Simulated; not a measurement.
# Which functional gives which lattice for LaCo$_{2}$B$_{2}$?

Starting cell:

```
La Co B
1.0
    -1.80032    1.80032    5.16265
     1.80032   -1.80032    5.16265
     1.80032    1.80032   -5.16265
La Co B
1 2 2
Direct
  0.00000 0.00000 0.00000
  0.75000 0.25000 0.50000
  0.25000 0.75000 0.50000
  0.33241 0.33241 0.00000
  0.66759 0.66759 0.00000
```

Plane waves and PAW, scalar-relativistic (no spin–orbit coupling), 8×8×8 k-mesh. Spin-polarised, with starting moments of only 0.05 μB, left from an earlier run whose moments had collapsed. In the setting of the table the starting cell (space group I4/mmm) has 5.756 × 5.756 × 5.756 Å, angles 143.5 / 143.5 / 52.5°. Each functional was followed to zero pressure with shape and atoms relaxed, then fitted over four more volumes within ±4 % of it.

Question: Order the functionals by equilibrium volume, smallest first.
A. PBE + D4
B. rPW86-PBE + rVV10
C. revPBE + D4

Answer: C (12.74 Å³/atom), A (12.85 Å³/atom), B (13.48 Å³/atom).

Question: What are the cells and stiffnesses?

Answer: 
```json
{"functional": "PBE + D4", "V0 (Å³/atom)": "12.85", "cell": "5.658 × 5.658 × 5.658 Å, angles 143.3 / 143.3 / 52.8°", "B0 (GPa)": "143", "B′ from the pressures": "4.1", "gap on the mesh": "zero (metallic on this mesh)", "largest moment in an atom's sphere (μB)": "none", "cutoff (eV)": "420"}
{"functional": "revPBE + D4", "V0 (Å³/atom)": "12.74", "cell": "5.642 × 5.642 × 5.642 Å, angles 143.3 / 143.3 / 52.9°", "B0 (GPa)": "142", "B′ from the pressures": "3.9", "gap on the mesh": "zero (metallic on this mesh)", "largest moment in an atom's sphere (μB)": "none", "cutoff (eV)": "420"}
{"functional": "rPW86-PBE + rVV10", "V0 (Å³/atom)": "13.48", "cell": "5.763 × 5.763 × 5.763 Å, angles 143.5 / 143.5 / 52.6°", "B0 (GPa)": "132", "B′ from the pressures": "4.3", "gap on the mesh": "zero (metallic on this mesh)", "largest moment in an atom's sphere (μB)": "none", "cutoff (eV)": "420"}
```

The volumes span 5.8 %, from revPBE + D4 to rPW86-PBE + rVV10. The stiffness doesn't follow the volume steadily: stiffest PBE + D4 (143 GPa at 12.85 Å³/atom), softest rPW86-PBE + rVV10 (132 GPa at 13.48 Å³/atom), yet PBE + D4 is stiffer than revPBE + D4 in a larger cell (143 against 142 GPa). All end without moments, so cell, stiffness and gap are those of the non-magnetic state; with so small a start a magnetic state isn't ruled out. Pairwise dispersion terms leave out the screening by a metal's electrons, and so tend to pull metals in too far.

Caveats: the cell was built on a prototype listed for this compound, which may not be its ambient form.

Points behind the fit for PBE + D4:

```
V (Å³/atom)  E − Emin (meV/atom)  P (GPa)
     12.334                 9.72     6.30
     12.591                 2.33     2.99
     12.848                 0.00    -0.03
     13.105                 2.27    -2.74
     13.362                 8.67    -5.19
```

Timing: 20 of the runs behind this (inputs of 5 atoms) took 8.2 to 32 s of wall time each (median 16 s), on 8 threads of Arm Neoverse V2. For example: PBE single point, 15 s; PBE fixed-volume relaxation, 32 s. Launch command: `dft run input.yaml --threads 8 --pin off --max-ram 12288MiB --backend cpu --events-out ev --progress --plain --runs-dir out`. This isn't a like-for-like benchmark. The hosts were shared with other jobs. The program was a development build.
